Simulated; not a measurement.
Structure: SrBr2 in the fluorite structure, at its r2SCAN minimum. The symmetry is Fm-3m (No. 225, cubic); a = 7.405 Å in the conventional setting, 33.84 Å³ an atom. Around Sr lie 8 Br at 3.21 Å; around Br lie 4 Sr at 3.21 Å.

```
Sr Br
1.0
     0.00000    3.70257    3.70257
     3.70257    0.00000    3.70257
     3.70257    3.70257    0.00000
Sr Br
1 2
Direct
  0.00000 0.00000 0.00000
  0.25000 0.25000 0.25000
  0.75000 0.75000 0.75000
```

The questions ask for values computed with an electronic-structure code on this geometry. No magnetic order and no zero-point or thermal motion; the cell was built from a prototype and may be hypothetical.

Given (6×6×6 mesh): With PBE the valence top lies at X and the conduction bottom at Γ, 4.19 eV higher; the smallest vertical gap, at X, is 4.51 eV.

Task: How does the gap change from PBE to LDA (6×6×6)?

Result: The LDA gap is indirect, 3.78 eV (X to Γ), below the direct gap of 4.20 eV at Γ. The gap differs by -0.41 eV from PBE's.

Task: What does r2SCAN give for the gap (6×6×6 mesh)?

Result: The r2SCAN gap is indirect, 4.84 eV (X to Γ), below the direct gap of 5.00 eV at X. The gap differs by +0.65 eV from PBE's.

Task: What does r2SCANh give for the gap (4×4×4 mesh)?

Result: r2SCANh gives an indirect gap of 5.44 eV, from X to Γ; the least direct gap is 5.65 eV at X. The gap differs by +1.25 eV from PBE's.

Task: How does the gap change from PBE to HSE06 (4×4×4)?

Result: The HSE06 gap is indirect, 5.32 eV (X to Γ), below the direct gap of 5.64 eV at X. The gap differs by +1.13 eV from PBE's.

Task: Order these levels by the gap that they give, smallest first.
A. PBE
B. r2SCANh
C. DDH-PBE0
D. LDA
E. HSE06
F. r2SCAN
G. PBE0

Result: D (3.78 eV), A (4.19 eV), F (4.84 eV), E (5.32 eV), B (5.44 eV), G (6.01 eV), C (6.41 eV).

Task: What does G0W0@PBE with 752 empty bands, a screening cutoff of 220 eV and a 4×4×4 mesh give?

Result: 6.25 eV (PBE's gap over the path plus the quasiparticle shift read on the mesh). G0W0 moves the gap on the mesh from 4.19 eV (PBE) to 6.25 eV (X to Γ). Renormalisation factors Z lie between 0.79 and 0.84. The G0W0 figures hold for the stated bands, cutoff and mesh and aren't extrapolated.

Task: Roughly how does the cost of the r2SCANh run (4×4×4) compare with r2SCAN's (6×6×6)?

Result: About 13 times as much (60 core-seconds against 5 core-seconds, on a shared machine).

Task: What are ε∞ and the Born charges with r2SCAN?

Result: ε∞: 3.10 in all directions. Born charges, averaged over directions: Sr +2.50, Br -1.25 e.

Task: How do the levels compare, in gap and in cost?

Result: Set against the finite-basis gap of 6.25 eV from G0W0@PBE (752 empty bands, 220 eV, 4×4×4), the closest functional is DDH-PBE0, which differs by +0.16 eV, at about 11 times r2SCAN's cost; G0W0 itself took about 110 times r2SCAN's cost. The others: PBE0 -0.24, r2SCANh -0.81, HSE06 -0.93, r2SCAN -1.41, PBE -2.06, LDA -2.47 eV. The yardstick's own error is a tenth of an eV or more. r2SCAN covers 58 % of the step from PBE to HSE06, while HSE06 needs about 11 times r2SCAN's cost (on a coarser mesh). Among these functionals the gap stays indirect.

The meshes of the hybrids are coarse, so their gaps aren't converged to the digits shown.
